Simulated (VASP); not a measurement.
# BeS: equation of state in the RPA

BeS, F-43m (no. 216), 2 atoms in the cell. PBE, RPA total energies; PAW potentials S_GW, Be_GW (PBE set).

k mesh of the exchange step: 8 × 8 × 8; Volumes (share of the given one): 0.92, 0.96, 1, 1.04, 1.08.

## Input

INCAR.step1:
```
ALGO     = Normal         # electronic algorithm
EDIFF    = 1E-8           # SCF threshold, eV
ENCUT    = 350            # plane-wave cutoff, eV
GGA      = PE             # functional
ISMEAR   = 0              # smearing method
KPAR     = 4            
LASPH    = True           # aspherical terms in the spheres
LCHARG   = False          # write CHGCAR
LREAL    = False          # projectors in reciprocal space
LWAVE    = True           # write WAVECAR
PREC     = Accurate       # precision mode
SIGMA    = 0.05           # smearing width, eV
```

INCAR.step2, as INCAR.step1 but for:
```
- ALGO = Normal
- LWAVE = True
+ AEXX = 1.0
+ AGGAC = 0.0
+ ALDAC = 0.0
+ ALGO = Eigenval
+ HFRCUT = -1
+ LHFCALC = True
+ LWAVE = False
+ NELM = 1
+ PRECFOCK = Fast
```

INCAR.step3:
```
ALGO     = ACFDT          # electronic algorithm
EDIFF    = 1E-8           # SCF threshold, eV
ENCUT    = 350            # plane-wave cutoff, eV
ESF_SPLINES= True         
GGA      = PE             # functional
ISMEAR   = 0              # smearing method
LASPH    = True           # aspherical terms in the spheres
LCHARG   = False          # write CHGCAR
LREAL    = False          # projectors in reciprocal space
LWAVE    = False          # write WAVECAR
NOMEGA   = 10             # frequency points
PREC     = Accurate       # precision mode
PRECFOCK = Fast         
SIGMA    = 0.05           # smearing width, eV
```

KPOINTS.step1:
```
k-points
0
Gamma
  8 8 8
```

KPOINTS.step3:
```
k-points
0
Gamma
  6 6 6
```

POSCAR.step1:
```
BeS
1.0
    0.0000000000      2.3585279036      2.3585279036
    2.3585279036      0.0000000000      2.3585279036
    2.3585279036      2.3585279036      0.0000000000
S Be
1 1
Direct
    0.7500000000      0.7500000000      0.7500000000
    0.0000000000      0.0000000000      0.0000000000
```

POSCAR.step4:
```
BeS
1.0
    0.0000000000      2.3922257121      2.3922257121
    2.3922257121      0.0000000000      2.3922257121
    2.3922257121      2.3922257121      0.0000000000
S Be
1 1
Direct
    0.7500000000      0.7500000000      0.7500000000
    0.0000000000      0.0000000000      0.0000000000
```

POSCAR.step7:
```
BeS
1.0
    0.0000000000      2.4250000000      2.4250000000
    2.4250000000      0.0000000000      2.4250000000
    2.4250000000      2.4250000000      0.0000000000
S Be
1 1
Direct
    0.7500000000      0.7500000000      0.7500000000
    0.0000000000      0.0000000000      0.0000000000
```

POSCAR.step10:
```
BeS
1.0
    0.0000000000      2.4569115543      2.4569115543
    2.4569115543      0.0000000000      2.4569115543
    2.4569115543      2.4569115543      0.0000000000
S Be
1 1
Direct
    0.7500000000      0.7500000000      0.7500000000
    0.0000000000      0.0000000000      0.0000000000
```

POSCAR.step13:
```
BeS
1.0
    0.0000000000      2.4880150024      2.4880150024
    2.4880150024      0.0000000000      2.4880150024
    2.4880150024      2.4880150024      0.0000000000
S Be
1 1
Direct
    0.7500000000      0.7500000000      0.7500000000
    0.0000000000      0.0000000000      0.0000000000
```

Commands (each step's output is kept before the next begins):
```
cat potpaw_PBE.64/S_GW/POTCAR potpaw_PBE.64/Be_GW/POTCAR > POTCAR
cp INCAR.step1 INCAR
cp KPOINTS.step1 KPOINTS
cp POSCAR.step1 POSCAR
mpirun -np 4 vasp_std > vasp.out
cp INCAR.step2 INCAR
mpirun -np 4 vasp_std > vasp.out
rm WAVECAR CHG
cp INCAR.step3 INCAR
cp KPOINTS.step3 KPOINTS
mpirun -np 4 vasp_std > vasp.out
rm WAVECAR CHG
cp INCAR.step1 INCAR
cp KPOINTS.step1 KPOINTS
cp POSCAR.step4 POSCAR
mpirun -np 4 vasp_std > vasp.out
cp INCAR.step2 INCAR
mpirun -np 4 vasp_std > vasp.out
rm WAVECAR CHG
cp INCAR.step3 INCAR
cp KPOINTS.step3 KPOINTS
mpirun -np 4 vasp_std > vasp.out
rm WAVECAR CHG
cp INCAR.step1 INCAR
cp KPOINTS.step1 KPOINTS
cp POSCAR.step7 POSCAR
mpirun -np 4 vasp_std > vasp.out
cp INCAR.step2 INCAR
mpirun -np 4 vasp_std > vasp.out
rm WAVECAR CHG
cp INCAR.step3 INCAR
cp KPOINTS.step3 KPOINTS
mpirun -np 4 vasp_std > vasp.out
rm WAVECAR CHG
cp INCAR.step1 INCAR
cp KPOINTS.step1 KPOINTS
cp POSCAR.step10 POSCAR
mpirun -np 4 vasp_std > vasp.out
cp INCAR.step2 INCAR
mpirun -np 4 vasp_std > vasp.out
rm WAVECAR CHG
cp INCAR.step3 INCAR
cp KPOINTS.step3 KPOINTS
mpirun -np 4 vasp_std > vasp.out
rm WAVECAR CHG
cp INCAR.step1 INCAR
cp KPOINTS.step1 KPOINTS
cp POSCAR.step13 POSCAR
mpirun -np 4 vasp_std > vasp.out
cp INCAR.step2 INCAR
mpirun -np 4 vasp_std > vasp.out
rm WAVECAR CHG
cp INCAR.step3 INCAR
cp KPOINTS.step3 KPOINTS
mpirun -np 4 vasp_std > vasp.out
```

## Result

- RPA volume at rest (Å³/atom): 14.38
- RPA bulk modulus (GPa): 100
- PBE volume at rest (Å³/atom): 14.53
- PBE bulk modulus (GPa): 93
- Exact exchange without correlation: volume at rest (Å³/atom): 15.05
- Exact exchange without correlation: bulk modulus (GPa): 99

Energy against volume (meV/atom, each curve from its lowest point):

| Volume (Å³/atom) | PBE | Exact exchange, no correlation | RPA total |
|---|---|---|---|
| 13.12 | 44.9 | 93.5 | 38.8 |
| 13.69 | 13.9 | 43 | 10.7 |
| 14.26 | 0 | 12.9 | 0 |
| 14.83 | 0.3 | 0 | 4 |
| 15.4 | 12.3 | 1.4 | 20.2 |

VASP 6.6.1 took 2980 s on 4 cores (AMD EPYC 7R43 (Zen 3)), a shared host.
